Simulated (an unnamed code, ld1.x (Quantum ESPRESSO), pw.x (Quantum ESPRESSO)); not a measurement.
# W: does the TM potential hold in the solid?

| Item | Value |
| --- | --- |
| Element | W |
| Generator | ld1.x (Quantum ESPRESSO) 7.5 |
| Type | norm-conserving Troullier–Martins (Kleinman–Bylander form) |
| Functional | PBEsol |
| Relativity | scalar-relativistic |
| Frozen core | [Xe] 4f14 |
| Valence charge | 6 |
| Reference configuration | 5d4 6s2 6p0 |
| Partial waves | 6p (bound, empty): rc 4.00 bohr; 5d (bound): rc 1.85 bohr; 6s (bound): rc 2.65 bohr |
| Local potential | the s channel |
| Core correction | a·sin(br)/r model core inside 0.90 bohr |

Atomic tests: cutoffs needed: 30 Ry and 35 Ry (the cutoffs (Ry, on a coarse ladder) from which the occupation-weighted sum of valence levels, in a spherical-Bessel basis at the reference potential, stays within 10 and 1 mRy of its value at 400 Ry); ghost test: no extra level below or beside the all-electron valence levels (p, d, s, f tested) (spherical-Bessel basis up to 400 Ry, 20 bohr box); largest excitation error: -200 meV (all-electron minus pseudo) for 5d3 6s0 6p0, out of 7 test configurations.

Crystal test: fcc W in pw.x 7.5, no spin, 14³ k-points, Fermi–Dirac smearing 0.01 Ry, cutoffs 50/200 Ry. The lattice is a test structure that the element need not adopt, and mesh and smearing are coarse.

pw.x input:

```
&control
  calculation='scf', prefix='x', pseudo_dir='./', outdir='./tmp', tstress=.true., disk_io='none'
/
&system
  ibrav=0, nat=1, ntyp=1, ecutwfc=50, ecutrho=200, nbnd=10,
  occupations='smearing', smearing='fd', degauss=0.01
/
&electrons
  conv_thr=1e-09, mixing_beta=0.4, electron_maxstep=70
/
ATOMIC_SPECIES
W 1.0 W.UPF
CELL_PARAMETERS angstrom
  0.00000000 1.99979164 1.99979164
  1.99979164 0.00000000 1.99979164
  1.99979164 1.99979164 0.00000000
ATOMIC_POSITIONS crystal
W 0.0000 0.0000 0.0000
K_POINTS automatic
14 14 14 0 0 0
```

```bash
pw.x < W.scf.in > W.scf.out
```

Problem. How does the run end?

Solution. It converges; the pressure is 10.08 GPa against 0.14 GPa from all-electron LAPW. The largest radius (4.00 bohr) exceeds half the bond length (2.67 bohr), so the spheres overlap, which is one possible source of error among others. This is a poor potential for the solid. The free energy does not fall steadily as the cutoff rises, most likely since the density grid, which shrinks with it, is too coarse for the model core; the lower cutoffs are not converged. The log shows:

```
     number of electrons       =         6.00
     number of Kohn-Sham states=           10
     kinetic-energy cutoff     =      50.0000  Ry
     charge density cutoff     =     200.0000  Ry
     scf convergence threshold =      1.0E-09
     Exchange-correlation= PBESOL
     number of k points=   104  Fermi-Dirac smearing, width (Ry)=  0.0100
     iteration #  1     ecut=    50.00 Ry     beta= 0.40
     total energy              =     -54.98113692 Ry
     estimated scf accuracy    <       0.02976562 Ry
     iteration #  2     ecut=    50.00 Ry     beta= 0.40
     total energy              =     -54.97993317 Ry
     estimated scf accuracy    <       0.00511890 Ry
     iteration #  3     ecut=    50.00 Ry     beta= 0.40
     total energy              =     -54.98068586 Ry
     estimated scf accuracy    <       0.00009802 Ry
     iteration #  4     ecut=    50.00 Ry     beta= 0.40
     total energy              =     -54.98069442 Ry
     estimated scf accuracy    <       0.00000510 Ry
     iteration #  5     ecut=    50.00 Ry     beta= 0.40
     total energy              =     -54.98069555 Ry
     estimated scf accuracy    <       0.00000041 Ry
     iteration #  6     ecut=    50.00 Ry     beta= 0.40
     total energy              =     -54.98069559 Ry
     estimated scf accuracy    <       0.00000001 Ry
     iteration #  7     ecut=    50.00 Ry     beta= 0.40
     the Fermi energy is    14.8845 ev
!    total energy              =     -54.98069559 Ry
     estimated scf accuracy    <          3.2E-10 Ry
     smearing contrib. (-TS)   =      -0.00508931 Ry
     The total energy is F=E-TS. E is the sum of the following terms:
     one-electron contribution =      11.89999686 Ry
     hartree contribution      =       0.17057258 Ry
     xc contribution           =     -45.20805981 Ry
     ewald contribution        =     -21.83811591 Ry
     convergence has been achieved in   7 iterations
          total   stress  (Ry/bohr**3)                   (kbar)     P=      100.79
     Message from routine punch:
     Nothing written, as per user request (disk_io='none')
```

Cost: one of the runs behind this took 1.5 s of wall time on one thread of Arm Neoverse V2. The machine was shared, so the time is rough.
